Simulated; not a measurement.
An input:

```yaml
crystal:
  lattice:
    - [4.6757039436, 0.0, 0.0]
    - [-2.3378519718, 4.0492783957, 0.0]
    - [0.0, 0.0, 2.7933698519]
  atoms:
    - { symbol: Au, position: [1.0, 1.0, 0.0] }
    - { symbol: Au, position: [0.3333333333, 0.6666666667, 0.5] }
    - { symbol: Au, position: [0.6666666667, 0.3333333333, 0.5] }
hamiltonian:
  xc: pbe
  pseudopotentials:
    kind: paw
    paw:
      Au: "pseudopotentials/Au.paw"
basis:
  ecutwfc: 420
  fft_grid_basis: typed
kpoints:
  mp_grid: { grid: [9, 9, 13], shift: [0, 0, 0] }
magnetization:
  spin_polarized: false
scf:
  occupations: { method: fermi_dirac, width: 0.1 }
  lower_state_search: "off"
output:
  stress: true
```

Terminal output

```
Engine: dft, x86_64-unknown-linux-gnu
Pseudopotentials: kind: paw
Pseudopotential: Au, paw, valence charge 19, recommended cutoff 420 eV (normal) 
Functional definition: PBE
  parameter kappa = 0.804
  parameter beta = 0.06672455060314922
  exchange = pbe_x(kappa = kappa, mu = beta*pi^2/3)
  correlation = pbe_c(beta = beta)
Crystal: 3 atoms, lattice volume = 52.888 Å³
Basis set: ecut = 420 eV, 1035 PW (Γ)
Bands: 33, of which v1, the nominal top of the filled ones, is band 29 counted from 1 (28 counted from 0)
Symmetry: 24 space group operations
Space group: P6/mmm (ITA 191), of the structure as read, at distance tolerance 3.8e-5 Å
k-points: 84 of 1053
Non-local potential: Au, projectors of the file, l = 0: 3, l = 1: 2, l = 2: 2, l = 3: 1
PAW form: soft (Blöchl's): semilocal exchange-correlation on the pseudo side does not see the compensation charge
PAW one-centre angular grid: Au, 590 points (default); XC on 64 Gauss nodes
Initial density: superposition of atomic densities (neutral atoms: chi_scale 0, normalization atom), corrected by the library's trained network
Initial wavefunctions: pseudopotential atomic-orbital guess
Functional: x = pbe(κ = 0.804, μ = 0.2195149727645171), c = pbe(β = 0.06672455060314922)
SCF iter   1: F=—  HF=-39447.762052 eV  |F-HF|=—  |Δ(HF+E_count)|=         —  Δρ=2.37e-3  dr2=1.11e-3  ethr=1.77e-3  ⟨swp⟩=5.3  Hψ=9181  notcnv=0
SCF iter   2: F=—  HF=-39447.764610 eV  |F-HF|=—  |Δ(HF+E_count)|=   2.56e-3  Δρ=1.40e-3  dr2=3.95e-4  ethr=1.95e-6  ⟨swp⟩=3.2  Hψ=6698  notcnv=0
SCF iter   3: F=—  HF=-39447.764967 eV  |F-HF|=—  |Δ(HF+E_count)|=   3.57e-4  Δρ=1.50e-4  dr2=7.34e-6  ethr=6.93e-7  ⟨swp⟩=2.1  Hψ=4213  notcnv=0
SCF iter   4: F=—  HF=-39447.764972 eV  |F-HF|=—  |Δ(HF+E_count)|=   5.43e-6  Δρ=5.40e-5  dr2=9.59e-7  ethr=1.29e-8  ⟨swp⟩=2.1  Hψ=4153  notcnv=0
iter 5 did not close the SCF: its close was put off for the readings that it lacked (scf_convergence_deferred on its scf_iter line)
SCF iter   5: F=-39447.764973 eV  HF=-39447.764973 eV  |F-HF|=8.88e-9  |Δ(HF+E_count)|=   2.77e-7  Δρ=9.30e-6  dr2=4.36e-8  ethr=1.68e-9  ⟨swp⟩=2.4  Hψ=3977  notcnv=0
SCF iter   6: F=-39447.764973 eV  HF=-39447.764973 eV  |F-HF|=2.02e-9  |Δ(HF+E_count)|=   1.08e-9  Δρ=2.53e-6  dr2=4.68e-9  ethr=7.65e-11  ⟨swp⟩=2.1  Hψ=9515  notcnv=0
SCF 1 converged in 6 iterations: F = -39447.764973 eV  dr2 = 4.68e-9
SCF converged after 6 iterations
Free energy (F): -39447.764973 eV
Harris-Foulkes:  -39447.764973 eV  (|F-HF|=2.02e-9)
Internal energy: -39447.732609 eV  (E = F + TS)
E sigma→0 (E₀):  -39447.748791 eV
Entropy (-TS):   -0.032363 eV (-10.788 meV/atom)
Fermi energy:    19.694448 eV
--- Per-component energies (eV) ---
  E_band       = -665.469904
  E_kinetic    = 1814.834392
  E_local      = -5289.605758  (includes V_loc(G=0)·N_el)
  E_nonlocal   = 222.804725
  E_hartree    = 2248.548469
  E_xc         = -684.025083
  E_vxc        = -825.699203  (∫ρ·V_xc dr)
  E_paw        = -29120.307824  (= ΣΔE_a)
  E_vpaw       = -1084.906711  (= ΣTr[D̂ρ^β])
  E_aug_tail   = 0.004220  (compensation charges beyond the density's cutoff)
  E_ewald      = -8639.985752
  E_smearing   = -0.032363  (= −TS)
  E_closure    = 0.000000  (closes the sum)
  Σ components = -39447.764973   (vs F -39447.764973, Δ=0.00e0)
--- Stress (GPa, compression-positive) ---
        6.280167       0.000000       0.000000
        0.000000       6.280167       0.000000
        0.000000       0.000000       5.562625
  P = ⅓ Tr σ = 6.0410 GPa (60.410 kbar)
```

Command:

```sh
dft run input.yaml --threads 1 --pin off --max-ram 3584MiB --backend cpu --events-out ev --progress --plain --runs-dir out
```

On 1 thread of Intel(R) Xeon(R) Platinum 8259CL CPU @ 2.50GHz (Skylake/Cascade Lake) (shared host) this took about 9 s of wall time and 8.8 s of CPU time.
